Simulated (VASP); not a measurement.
Runs of VASP 6.6.1 on Pd (an interface model). The cell holds a interface, 11 atoms: a = 2.785 Å, b = 2.785 Å, c = 25.080 Å, α = 90.00°, β = 90.00°, γ = 120.00°. The cell was built by a generator and needn't be a form met in nature.

| level | spin | k mesh | smearing | mesh quality | gap on the mesh (eV) | pressure (GPa) | largest force (eV/Å) |
| --- | --- | --- | --- | --- | --- | --- | --- |
| PBE | off | 6 × 6 × 1 | methfessel-paxton 0.1 eV | coarse | none | -0.8 | 0.04 |
| PBE | off | 19 × 19 × 4 | gaussian 0.6 eV | not flagged | none | (b) | 0.04 |
| PBE | off | 19 × 19 × 4 | methfessel-paxton 0.1 eV | not flagged | none | (a) | 0.01 |
| PBE+D3(BJ) | off | 19 × 19 × 4 | methfessel-paxton 0.1 eV | not flagged | none | -7.1 | 0.01 |
| PBE | non-collinear, zero start, SOC | 16 × 16 × 3 | methfessel-paxton 0.1 eV | not flagged | - | 0.0 | 0.01 |

Alike in all rows: task single point; potentials or basis VASP PAW PBE potentials, release 64 (Pd); cell as given; cutoff (eV) 520.

Task: Estimate the missing entries.

Result: (a) -0.1; (b) 1.2.

Caveats: some runs use coarse meshes.

A k mesh can miss the band edges, and rows without SOC leave out spin-orbit coupling on Pd.

A gap of «none» marks a metal or a gap under the smearing width.

Wall time of the runs with 11 atoms in the input: PBE single point (3 runs), 34 s to 6 min each; PBE+D3(BJ) single point, 6.1 min; PBE single point with spin-orbit coupling, 18 min. They ran on 8 MPI ranks of AMD EPYC 9R45 (Zen 5). Launch command of the longest: `mpirun -np 8 vasp_ncl > vasp.out`. Each time covers all that its run computed. The hosts were shared, so the times are rough.
